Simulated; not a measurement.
## Equation of state of cobalt, bcc

Computed with DFT, PBEsol, plane waves (420 eV) with PAW, scalar-relativistic. The PAW files were generated under PBE, with cores re-solved for the functional.

The cell is scaled uniformly from the relaxed one, with fractional coordinates and shape fixed. Energies are extrapolated to zero smearing, pressures are those at the given smearing. Magnetic state: ferromagnetic.

| V (Å³/atom) | E − E₀ (meV/atom) | P (GPa) | sphere moment (μB) |
| --- | --- | --- | --- |
| 9.308 | 143.8 | 41.27 | 1.67 |
| 9.731 | 58.4 | 24.26 | 1.70 |
| 10.154 | 13.0 | 10.75 | 1.73 |
| 10.577 | -0.3 | -0.01 | 1.75 |
| 11.000 | 11.8 | -8.40 | 1.79 |
| 11.423 | 43.1 | -14.73 | 1.84 |
| 11.846 | 88.8 | -19.83 | 1.88 |

(1) Fit a third-order Birch-Murnaghan equation.

Results:

(1) V₀ = 10.57 Å³/atom, B₀ = 235 GPa, B₀′ = 5.2.

Run times: 7 timed runs behind this (PBEsol equation of state) took 2.9 to 4.8 s of wall time each (median 3.6 s), on 2 threads (processor not recorded). The program was a development build.
